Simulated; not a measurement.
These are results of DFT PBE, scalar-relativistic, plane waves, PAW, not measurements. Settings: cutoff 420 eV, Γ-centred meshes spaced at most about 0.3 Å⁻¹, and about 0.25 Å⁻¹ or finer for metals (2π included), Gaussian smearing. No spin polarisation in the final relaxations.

All energies are static (0 K, no zero-point motion). All come from trial cells, and lower structures may exist.

Question: Which of these relaxed structures of ZnCd2O3 is the lowest in energy?
A. Space group I4/mmm (No. 139), tetragonal, a = 3.308 Å, c = 13.747 Å. Around Zn lie 2 O at 2.15 Å and 4 O at 2.34 Å; Cd is surrounded by 6 O at 2.26–2.47 Å; O on a site of symmetry 4mm has 1 Zn at 2.15 Å and 5 Cd at 2.34–2.47 Å; around O on a site of symmetry 4/mmm lie 2 Cd at 2.26 Å and 4 Zn at 2.34 Å.
B. Space group P-3m1 (No. 164), trigonal, a = 3.259 Å, c = 8.067 Å. Zn is surrounded by 6 O at 2.21 Å; Cd has 6 O at 2.36–2.37 Å; O on a site of symmetry 3m is surrounded by 3 Zn at 2.21 Å and 3 Cd at 2.37 Å; O on a site of symmetry -3m has 6 Cd at 2.36 Å.

Answer: B. It has Zn and Cd ordered on rock salt sites, space group P-3m1 (No. 164); the next, A, with Zn and Cd ordered on rock salt sites, space group I4/mmm (No. 139), lies 25 meV/atom higher. Counting O atoms around Cd and Zn (those within 1.25 times the shortest such distance or 1.15 times the sum of covalent radii), the lowest and the next both have Zn 6, Cd 6.

Cells relaxed within their symmetry can be saddle points. Some candidate types were left out of the draw beforehand, so a known form may be missing.

Time and hardware: of two of the runs behind this (PBE cell relaxation; inputs of 6 atoms), the shorter needed 50 s of wall time and the longer 2.5 min, on one thread of Intel Xeon Platinum 8259CL (Skylake/Cascade Lake). Launch command: `dft run input.yaml --threads 1 --pin off --max-ram 2560MiB --backend cpu --events-out ev --progress --plain --runs-dir out`. The hosts were shared with other jobs. The program was a development build.
